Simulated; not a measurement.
## Ti3PbO7 at a changed volume — field gradients at the nuclei

The cell is a computed structure from the Materials Project (it need not be an observed phase), relaxed with PBE at fixed cell and then changed (volume scaled by 0.96).

Space group P2_1/m (No. 11); a = 6.5202, b = 3.7637, c = 10.6158 Å, β = 98.14°.

| site | Wyckoff | site symmetry | x | y | z |
| --- | --- | --- | --- | --- | --- |
| Ti1 | 2e | m | 0.5521 | 0.7500 | 0.8990 |
| Ti3 | 2e | m | 0.6939 | 0.7500 | 0.5652 |
| Ti5 | 2e | m | 0.2542 | 0.7500 | 0.6558 |
| Pb | 2e | m | 0.0060 | 0.7500 | 0.1520 |
| O9 | 2e | m | 0.4742 | 0.7500 | 0.0740 |
| O11 | 2e | m | 0.7454 | 0.7500 | 0.3824 |
| O13 | 2e | m | 0.3552 | 0.7500 | 0.4781 |
| O15 | 2e | m | 0.8328 | 0.7500 | 0.9433 |
| O17 | 2e | m | 0.9549 | 0.7500 | 0.6299 |
| O19 | 2e | m | 0.5664 | 0.7500 | 0.7145 |
| O21 | 2e | m | 0.2495 | 0.7500 | 0.8244 |

One atom of each set is listed.

All values are calculated (DFT, PBE, plane waves and PAW (field gradients read without the response of the frozen cores, which leaves them typically 4 to 6 % off), scalar-relativistic, 420 eV cutoff, Γ-centred 4×6×2 k-points, Fermi–Dirac smearing 0.02 eV), not measured.

V_zz is the principal component of the electric field gradient with the largest magnitude, η = (V_xx − V_yy)/V_zz and C_Q = eQV_zz/h.

⁴⁷Ti: I = 5/2, Q = 302.0 mb; O-17: I = 5/2, Q = -25.58 mb. Nuclear quadrupole moments: year-2017 set (Pyykkö).

```json
{"site": "Ti1", "atoms": "2", "first shell": "6 O at 1.82–2.02 Å", "V_zz (10²¹ V/m²)": "3.77", "η": "0.88", "C_Q (MHz)": "27.5"}
{"site": "Ti3", "atoms": "2", "first shell": "5 O at 1.74–2.02 Å; also 1 O at 2.27 Å", "V_zz (10²¹ V/m²)": "-1.74", "η": "0.57", "C_Q (MHz)": "-12.7"}
{"site": "Ti5", "atoms": "2", "first shell": "6 O at 1.79–2.08 Å", "V_zz (10²¹ V/m²)": "3.12", "η": "0.47", "C_Q (MHz)": "22.8"}
{"site": "Pb", "atoms": "2", "first shell": "5 O at 2.34–2.55 Å", "V_zz (10²¹ V/m²)": "13.56", "η": "0.64", "C_Q (MHz)": "–"}
{"site": "O9", "atoms": "2", "first shell": "3 Ti at 1.91–1.99 Å; also 1 Pb at 3.27 Å", "V_zz (10²¹ V/m²)": "-2.78", "η": "0.27", "C_Q (MHz)": "1.72"}
{"site": "O11", "atoms": "2", "first shell": "3 Ti at 1.93–2.02 Å; also 1 Pb at 3.17 Å", "V_zz (10²¹ V/m²)": "-2.47", "η": "0.80", "C_Q (MHz)": "1.53"}
{"site": "O13", "atoms": "2", "first shell": "4 Ti at 1.95–2.27 Å", "V_zz (10²¹ V/m²)": "1.95", "η": "0.15", "C_Q (MHz)": "-1.21"}
{"site": "O15", "atoms": "2", "first shell": "1 Ti at 1.82 Å, 3 Pb at 2.34–2.44 Å", "V_zz (10²¹ V/m²)": "2.18", "η": "0.74", "C_Q (MHz)": "-1.35"}
{"site": "O17", "atoms": "2", "first shell": "2 Ti at 1.74–1.93 Å, angle 165°; also 2 Pb at 2.97 Å", "V_zz (10²¹ V/m²)": "0.46", "η": "0.70", "C_Q (MHz)": "-0.283"}
{"site": "O19", "atoms": "2", "first shell": "3 Ti at 1.89–2.04 Å", "V_zz (10²¹ V/m²)": "1.02", "η": "0.05", "C_Q (MHz)": "-0.631"}
{"site": "O21", "atoms": "2", "first shell": "2 Ti at 1.79–2.02 Å, angle 104°; also 2 Pb at 2.55 Å", "V_zz (10²¹ V/m²)": "-2.46", "η": "0.18", "C_Q (MHz)": "1.52"}
```

At O9 V_zz stands upright on the plane through its three neighbours (within 6°). At O19 V_zz points along its shortest bond, to Ti (within 12°).

Pb has no stable isotope with a ground-state quadrupole moment in the table, so no C_Q is given.

Spin–orbit coupling is left out, which by the program's warning shifts gradients at and beside heavy atoms such as Pb by some per cent, and by up to a factor of two. At this changed cell the PBE pressure is 12 GPa. The atoms aren't relaxed in the changed cell (largest force 0.6 eV/Å).

Time and hardware: the run behind this (22 atoms in its input) needed 33 s (wall time) on one thread of Intel Xeon 6975P-C (Granite Rapids), with a peak memory of 0.88 GiB. The command was `dft run input.yaml --threads 1 --pin off --max-ram 3072MiB --backend cpu --events-out ev --progress --plain --runs-dir out`. The host was shared, and the program was a development build.
